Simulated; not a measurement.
The elements of this relaxed trial crystal are hidden behind letters.

```
lattice vectors (Å)
   3.9485    0.0000    0.0000
   0.0000    3.9485    0.0000
   0.0000    0.0000    3.9485
fractional positions
X 0.0000 0.0000 0.5000
X 0.0000 0.5000 0.0000
X 0.5000 0.0000 0.0000
Z 0.5000 0.5000 0.5000
```

Theory: DFT PBE, scalar-relativistic, plane waves, PAW. Settings of the last relaxation (4-atom cell): 420 eV, 12×12×12 k points, Gaussian smearing of 0.10 eV, no spin polarisation.

| Property | Result |
| --- | --- |
| Space group | Pm-3m (No. 221) |
| Conventional cell | a = 3.949 Å |
| Volume per atom | 15.39 Å³ |
| Density | 10.49 g/cm³ |
| Formation energy | +0.22 eV/atom |
| Gap on the 12×12×12 mesh of the 4-atom cell | 0 eV (a metal) |

Energies are uncorrected and count from the elements' standard states at the same level.

Question: X is a d-block element of period 5 and Z is a d-block element of period 5. Which elements are they?

Answer: X = Mo, Z = Ru, so the formula is Mo3Ru, here in the Cu3Au (L1_2) type. Density times volume gives a mean mass of 10.49 × 15.39/1.6605 = 97.2 u per atom, and this set has 97.2 u. Among the elements that the hints allow, noble gases aside, only these give it. Mo has 4 Ru at 2.79 Å and 8 Mo at 2.79 Å; Ru is surrounded by 12 Mo at 2.79 Å.

Symmetry constrained the relaxation, so the result can be a saddle point. Another cell of Mo3Ru relaxed alike, in Fm-3m, lies 42 meV/atom lower, so this cell isn't the stable form at this level.

Wall-clock times with 4 atoms in the input, where recorded: PBE single point (2 runs), 3.1 to 9.4 s each; PBE cell relaxation (3 runs), 18 to 89 s each. They ran on one thread of Intel Xeon at 2.5 GHz (Skylake/Cascade Lake). Launch command: `dft run input.yaml --threads 1 --pin off --max-ram 2560MiB --backend cpu --events-out ev --progress --plain --runs-dir out`. Each time covers all that its run computed. The hosts were shared, so the times are rough. The program was a development build.
